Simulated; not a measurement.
Theory: DFT PBE, scalar-relativistic, plane waves, PAW. All cells share a 420 eV cutoff and Γ-centred k meshes spaced about 0.3 Å⁻¹ or finer (0.25 for metals, 2π included). No spin polarisation.

All energies are static (0 K, no zero-point motion).

Two relaxed structures of Al2InN3:

A.

Space group I-4m2 (No. 119). a = 3.256 Å, b = 3.256 Å, c = 13.875 Å, α = 90.00°, β = 90.00°, γ = 90.00°
```json
{"atom": "Al", "site": "4e", "symmetry": "2mm.", "x": "0.5000", "y": "0.5000", "z": "0.1748"}
{"atom": "In", "site": "2a", "symmetry": "-4m2", "x": "0.0000", "y": "0.0000", "z": "0.0000"}
{"atom": "N", "site": "4f", "symmetry": "2mm.", "x": "0.5000", "y": "0.0000", "z": "0.3986"}
{"atom": "N", "site": "2c", "symmetry": "-4m2", "x": "0.0000", "y": "0.5000", "z": "0.2500"}
```

B.

Space group P3m1 (No. 156). a = 3.255 Å, b = 3.255 Å, c = 8.083 Å, α = 90.00°, β = 90.00°, γ = 120.00°
| atom | site | symmetry | x | y | z |
| --- | --- | --- | --- | --- | --- |
| Al | 1b | 3m. | 0.3333 | 0.6667 | 0.0131 |
| Al | 1c | 3m. | 0.6667 | 0.3333 | 0.3230 |
| In | 1a | 3m. | 0.0000 | 0.0000 | 0.6697 |
| N | 1a | 3m. | 0.0000 | 0.0000 | 0.9415 |
| N | 1b | 3m. | 0.3333 | 0.6667 | 0.2484 |
| N | 1c | 3m. | 0.6667 | 0.3333 | 0.5543 |

Problem. Which is lower in energy, and by how much?

Solution. A is lower, by 50 meV/atom. A has Al and In ordered on zinc blende sites, space group I-4m2 (No. 119), 12.3 Å³/atom and a gap of 1.64 eV on its mesh; B has Al and In ordered on zinc blende sites, space group P3m1 (No. 156), 12.4 Å³/atom and a gap of 1.10 eV. In A, Al is surrounded by 4 N at 1.92–1.93 Å; In has 4 N at 2.15 Å; N on a site of symmetry 2mm has 2 Al at 1.92 Å and 2 In at 2.15 Å; 1 more site not described. In B, Al on its first site has 4 N at 1.90–1.97 Å; around In lie 4 N at 2.10–2.20 Å; N on its first site has 3 Al at 1.97 Å and 1 In at 2.20 Å; 3 more sites not described. Both come from trial cells of a structure search, whose lowest cell (Cmc2_1, 12.2 Å³/atom) lies 64 meV/atom below the lower of the two.

Kohn–Sham gaps at this level usually fall short of measured ones. Cells relaxed within their symmetry can be saddle points. Some candidate types were left out of the draw beforehand, so a known form may be missing.

Run times: 3 of the runs behind this (PBE cell relaxation; inputs of 6 to 12 atoms) took 95 s to 2.9 min of wall time each, on one thread of Intel Xeon at 2.5 GHz (Skylake/Cascade Lake). Launch command: `dft run input.yaml --threads 1 --pin off --max-ram 2560MiB --backend cpu --events-out ev --progress --plain --runs-dir out`. The hosts were shared with other jobs. The program was a development build.
